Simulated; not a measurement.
## NbN under strain: 14N nuclear quadrupole resonance

Cell: a structure deposited in the COD, relaxed with PBE at fixed cell and then changed (z compressed by 1 %, ions relaxed).

```
Nb N
1.0
     2.96700    0.00000    0.00000
    -1.48350    2.56950    0.00000
     0.00000    0.00000    5.48262
Nb N
2 2
Direct
  0.33333 0.66667 0.25000
  0.66667 0.33333 0.75000
  0.00000 0.00000 0.00000
  0.00000 0.00000 0.50000
```

Atom numbers follow the list; atoms alike are taken as one site, whose name carries the number of the first.

Method: Kohn–Sham DFT, PBE, plane waves and PAW, scalar-relativistic, collinear spin, 420 eV cutoff, Γ-centred 18×18×9 k-points, Fermi–Dirac smearing 0.05 eV. Start moments as typed (μB): 2 on each Nb, none on the rest.

14N: I = 1, Q = 20.44 mb (year-2017 value). Static lattice, zero field.

Q: At which frequencies do the 14N NQR lines lie?

A: For I = 1 the lines are ν± = (3/4)|C_Q|(1 ± η/3) and ν₀ = |C_Q|η/2.

```csv
site,atoms,V_zz (10²¹ V/m²),C_Q (MHz),η,line frequencies (MHz)
N,"3, 4",-0.95,-0.468,0.00,0.351
```

An axis of threefold or higher order runs through N, so V_zz lies along it and η is zero.

With no gap above 0.1 eV, as in a metal, the gradients can converge slowly in k. Without spin–orbit coupling (the program notes it for Nb) the gradients can shift by some per cent, and by up to a factor of two, as the program warns. At this changed cell the PBE pressure is 9 GPa. The start moments die out, and the run ends without spin.

The run behind this (4 atoms in its input) took 18 s (wall time) on one thread of AMD EPYC 9R14 (Zen 4), with a peak memory of 0.66 GiB. The command was `dft run input.yaml --threads 1 --pin off --max-ram 3072MiB --backend cpu --events-out ev --progress --plain --runs-dir out`. The host was shared with other jobs. The program was a development build.
